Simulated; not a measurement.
Input and command of a calculation (plane waves; scalar-relativistic PAW potentials unless the input names others):

```yaml
crystal:
  lattice:
    - [4.4302240191, 0.0, 0.0]
    - [-2.2151120095, 3.836686545, 0.0]
    - [0.0, 0.0, 2.7883005153]
  atoms:
    - { symbol: Os, position: [0.3333333333, 0.6666666667, 0.5], spin: -0.5 }
    - { symbol: Os, position: [0.6666666667, 0.3333333333, 0.5], spin: -2.0 }
    - { symbol: Au, position: [0.0, 0.0, 0.0], spin: -2.0 }
basis:
  ecutwfc: 420
kpoints:
  mp_grid: { grid: [12, 12, 16] }
hamiltonian:
  xc: pbe
scf:
  occupations: { method: gaussian, width: 0.1 }
output:
  forces: true
  eigenvalues: true
  stress: true
magnetization:
  spin_polarized: true
```

```bash
dft run input.yaml --threads 1 --pin off --max-ram 2560MiB --backend cpu --events-out ev --progress --plain --runs-dir out
```

Abridged log:
```
Warning: where an SCF of this run starts from atoms to list the orders of its open shells, Au (site 2, from 0) starts with -1.00 μB on its 6s shell, in the place of the -2.00 μB that the deck gives it: its open shells can hold no more by Hund's first rule. To start from spheres of the given moment, type scf.initial_density.shell_occupations: []
Pseudopotentials: kind: paw
Pseudopotential: Os, paw, valence charge 16, recommended cutoff 420 eV (normal)
Pseudopotential: Au, paw, valence charge 19, recommended cutoff 420 eV (normal)
Functional definition: PBE
Crystal: 3 atoms, lattice volume = 47.394 Å³
Basis set: ecut = 420 eV, 939 PW (Γ), exchange–correlation on 60×60×40 points (8 copies of the dense FFT grid, shifted against one another)
Bands: 34, of which v1, the nominal top of the filled ones, is band 26 counted from 1 (25 counted from 0)
Symmetry: 12 space group operations
Space group: P-6m2 (ITA 187), of the structure as read, at distance tolerance 3.6e-5 Å
Magnetic group: BNS 187.209 (UNI 1439), of the structure as read, at distance tolerance 3.6e-5 Å
k-points: 171 of 2304 (time reversal used)
Initial density: superposition of atomic densities (chi_scale 0.1, normalization cell)
Starting moments: Σ|m| = 4.5 μB on 3 of 3 sites
Initial wavefunctions: pseudopotential atomic-orbital guess
Functional: x = pbe(κ = 0.804, μ = 0.21951497), c = pbe(β = 0.06672455)
SCF iter   1: F=—  HF=-35917.179614 eV  |F-HF|=—  |Δ(HF+E_count)|=         —  Δρ=7.02e-2 (↑6.77e-2 ↓7.02e-2) dr2=8.30e0  dr2_m=8.93e-1  M=-0.630 μB ∫|m|=0.644 μB  β_m=0.30  ethr=3.10e-3  ⟨swp⟩=5.1  Hψ=40109  notcnv=0  defer=10
Mixer restart at iter 1: flushing history
SCF iter   2: F=—  HF=-35916.498496 eV  |F-HF|=—  |Δ(HF+E_count)|=   6.81e-1  Δρ=4.57e-2 (↑4.23e-2 ↓4.57e-2) dr2=2.56e0  dr2_m=4.75e-1  M=-0.512 μB ∫|m|=0.523 μB  β_m=0.50  ethr=3.10e-3  ⟨swp⟩=2.2  Hψ=18566  notcnv=0  defer=870
SCF iter   3: F=—  HF=-35916.190210 eV  |F-HF|=—  |Δ(HF+E_count)|=   3.08e-1  Δρ=1.40e-2 (↑1.40e-2 ↓1.24e-2) dr2=1.63e-1  dr2_m=5.68e-2  M=-0.243 μB ∫|m|=0.250 μB  β_m=0.61  ethr=3.10e-3  ⟨swp⟩=2.4  Hψ=17466  notcnv=0  defer=876
SCF iter   4: F=—  HF=-35916.173963 eV  |F-HF|=—  |Δ(HF+E_count)|=         —  Δρ=5.35e-3 (↑3.12e-3 ↓5.35e-3) dr2=4.25e-2  dr2_m=3.07e-3  M=-0.075 μB ∫|m|=0.081 μB  β_m=0.61  ethr=3.20e-4  ⟨swp⟩=2.8  Hψ=22255  notcnv=0  defer=840
Mixer restart at iter 4: flushing history
SCF iter   5: F=—  HF=-35916.199942 eV  |F-HF|=—  |Δ(HF+E_count)|=   2.60e-2  Δρ=4.18e-3 (↑4.18e-3 ↓2.77e-3) dr2=3.71e-2  dr2_m=1.22e-3  M=-0.049 μB ∫|m|=0.053 μB  β_m=0.48  ethr=8.33e-5  ⟨swp⟩=2.4  Hψ=20893  notcnv=0  defer=828
SCF iter   6: F=—  HF=-35916.188081 eV  |F-HF|=—  |Δ(HF+E_count)|=   1.19e-2  Δρ=1.94e-3 (↑1.48e-3 ↓1.94e-3) dr2=2.17e-3  dr2_m=9.88e-4  M=-0.044 μB ∫|m|=0.047 μB  β_m=0.59  ethr=7.27e-5  ⟨swp⟩=2.2  Hψ=18289  notcnv=0  defer=833
SCF iter   7: F=—  HF=-35916.191292 eV  |F-HF|=—  |Δ(HF+E_count)|=   3.21e-3  Δρ=9.29e-4 (↑6.67e-4 ↓9.29e-4) dr2=2.03e-4  dr2_m=2.50e-4  M=-0.022 μB ∫|m|=0.024 μB  β_m=0.60  ethr=4.25e-6  ⟨swp⟩=2.0  Hψ=18394  notcnv=0  defer=828
SCF iter   8: F=—  HF=-35916.191464 eV  |F-HF|=—  |Δ(HF+E_count)|=   1.72e-4  Δρ=2.39e-4 (↑2.37e-4 ↓2.39e-4) dr2=7.67e-5  dr2_m=1.37e-5  M=-0.005 μB ∫|m|=0.006 μB  β_m=0.78  ethr=3.98e-7  ⟨swp⟩=2.0  Hψ=20463  notcnv=0  defer=828
SCF iter   9: F=—  HF=-35916.191514 eV  |F-HF|=—  |Δ(HF+E_count)|=   5.00e-5  Δρ=2.21e-4 (↑2.21e-4 ↓1.75e-4) dr2=1.58e-4  dr2_m=1.38e-6  M=-0.002 μB ∫|m|=0.002 μB  β_m=0.78  ethr=1.50e-7  ⟨swp⟩=2.2  Hψ=17144  notcnv=0  defer=828
SCF iter  10: F=—  HF=-35916.191508 eV  |F-HF|=—  |Δ(HF+E_count)|=   6.22e-6  Δρ=5.46e-5 (↑5.46e-5 ↓5.40e-5) dr2=8.18e-6  dr2_m=1.95e-7  M=-0.001 μB ∫|m|=0.001 μB  β_m=0.85  ethr=1.50e-7  ⟨swp⟩=2.0  Hψ=14034  notcnv=0  defer=828
SCF iter  11: F=—  HF=-35916.191508 eV  |F-HF|=—  |Δ(HF+E_count)|=   2.65e-7  Δρ=5.70e-6 (↑4.78e-6 ↓5.70e-6) dr2=9.87e-8  dr2_m=1.93e-9  M= 0.000 μB ∫|m|=0.000 μB  β_m=0.81  ethr=1.60e-8  ⟨swp⟩=2.0  Hψ=15433  notcnv=0  defer=828
SCF iter  12: F=—  HF=-35916.191508 eV  |F-HF|=—  |Δ(HF+E_count)|=   2.01e-8  Δρ=1.38e-6 (↑9.15e-7 ↓1.38e-6) dr2=2.44e-9  dr2_m=2.09e-10  M=0.000 μB ∫|m|=0.000 μB  β_m=0.81  ethr=1.94e-10  ⟨swp⟩=2.0  Hψ=16145  notcnv=0  defer=828
SCF iter  13: F=-35916.191508 eV  HF=-35916.191508 eV  |F-HF|=7.64e-10  |Δ(HF+E_count)|=  8.00e-10  Δρ=5.48e-7 (↑4.53e-7 ↓5.48e-7) dr2=8.51e-10  dr2_m=1.28e-11  M= 0.000 μB ∫|m|=0.000 μB  ethr=4.78e-12  ⟨swp⟩=6.8  Hψ=39835  notcnv=0
SCF 1 converged in 13 iterations: F = -35916.191508 eV  dr2 = 8.51e-10
WARN: the starting moments were not kept: the SCF closed with an absolute magnetisation of 7.8e-6 μB, where they sum to 4.5 μB in size (3 sites). That is at most 0.1 of that sum. Measured as dr2_m measures the in/out step, that magnetisation stands 9.2e-12 eV from none, at or under the dr2_threshold of 1.0e-7 eV: it is no larger than a step whose dr2_m would equal this threshold. The system may hold no moment; this SCF shows only that its start led to no more than that. To try another start: raise the starting moments (crystal.atoms[].spin, magnetization.per_species, magnetization.initial_magn ...
SCF converged after 13 iterations
Magnetization:  0.0000 μB (25.5000 up, 25.5000 down)
Absolute magnetization: 0.0000 μB (∫|ρ↑−ρ↓|, with the PAW one-centre terms)
Spin contamination: 0.0000 ħ² per cell (⟨S²⟩ above its minimum at these occupations)
Per-site moments (μB) at R_I (Å): [(-3.46253398e-6, 1.05508879), (1.64779722e-6, 1.05508879), (-5.18526633e-7, 1.15017396)]
Free energy (F): -35916.191508 eV
Harris-Foulkes:  -35916.191508 eV  (|F-HF|=7.64e-10)
Internal energy: -35916.174293 eV  (E = F + TS)
E sigma→0 (E₀):  -35916.182901 eV
Entropy (-TS):   -0.017215 eV (-5.738 meV/atom)
Fermi energy:    22.705626 eV
--- Forces (eV/Å), atoms counted from 1 ---
  atom   1  Os     0.00000000     0.00000000     0.00000000
  atom   2  Os     0.00000000     0.00000000     0.00000000
  atom   3  Au     0.00000000     0.00000000     0.00000000
--- Stress (GPa, compression-positive) ---
        0.008693       0.000000       0.000000
        0.000000       0.008693       0.000000
        0.000000       0.000000       0.010040
  P = ⅓ Tr σ = 0.0091 GPa (0.091 kbar)
```

Apart from outputs, empty bands and the relaxation, which only the reference makes, the input differs from a reference run on usual settings in magnetization: not typed → {"spin_polarized": true} (random starting moments). The reference, at the same geometry, ended its own course with pressure 0.01 GPa, largest force 0.000 eV/Å, no gap on the mesh. This run converged in 13 SCF iterations with an energy at zero smearing within 0.01 meV/atom of the reference's, pressure 0.01 GPa, largest force 0.000 eV/Å, no gap on the mesh.

Time: 35 s on 1 thread of Intel(R) Xeon(R) 6975P-C (Granite Rapids), with other jobs on the host, peak memory 0.74 GiB.